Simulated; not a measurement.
Calculated ⁶³Cu nuclear quadrupole resonance for CuP2H4O4

Cell: a refined structure from the COD, its atoms then relaxed with PBE in this cell.

Space group P2_1/c (No. 14); a = 7.2079, b = 5.3216, c = 6.2121 Å, β = 98.71°.

| site | Wyckoff | site symmetry | x | y | z |
| --- | --- | --- | --- | --- | --- |
| Cu | 2a | -1 | 0.0000 | 0.0000 | 0.0000 |
| H3 | 4e | 1 | 0.4332 | 0.4768 | 0.3021 |
| H7 | 4e | 1 | 0.2977 | 0.5745 | 0.9635 |
| P | 4e | 1 | 0.2637 | 0.4512 | 0.1552 |
| O15 | 4e | 1 | 0.2381 | 0.1680 | 0.1123 |
| O19 | 4e | 1 | 0.1043 | 0.6006 | 0.2344 |

One atom of each set is listed.

Computed with an electronic-structure code: DFT, PBE, plane waves and PAW, scalar-relativistic, 550 eV cutoff, Γ-centred 5×6×6 k-points, Fermi–Dirac smearing 0.05 eV.

⁶³Cu: I = 3/2, Q = -220.0 mb (year-2017 value). Static lattice, zero field.

Task: Predict the zero-field ⁶³Cu lines of each site.

Result: For I = 3/2 there is one line, ν = (|C_Q|/2)(1 + η²/3)^½.

```json
{"site": "Cu", "atoms": "2", "V_zz (10²¹ V/m²)": "-10.06", "C_Q (MHz)": "53.5", "η": "0.15", "line frequencies (MHz)": "26.9"}
```

Task: And for 65Cu (I = 3/2, Q = -204.0 mb) on Cu?

Result: C_Q scales with Q to 49.6 MHz, with lines at 24.9 MHz.

The run finds no gap above 0.1 eV (a metal, or nearly one), so the gradients can move by 10 % or more with the k-mesh. Semilocal functionals can leave a metal where correlation in the d or f shell opens a gap in the real compound, and that would change the values at and beside Cu. The entry's hydrogen positions were far off; the other atoms hardly move on relaxation.

Cost: the run behind this (22 atoms in its input) took 2 min (wall time) on 2 threads of Arm Neoverse V1, with a peak memory of 1.5 GiB. Command: `dft run input.yaml --threads 2 --pin off --max-ram 5120MiB --backend cpu --events-out ev --progress --plain --runs-dir out`. The host was shared, and the program was a development build.
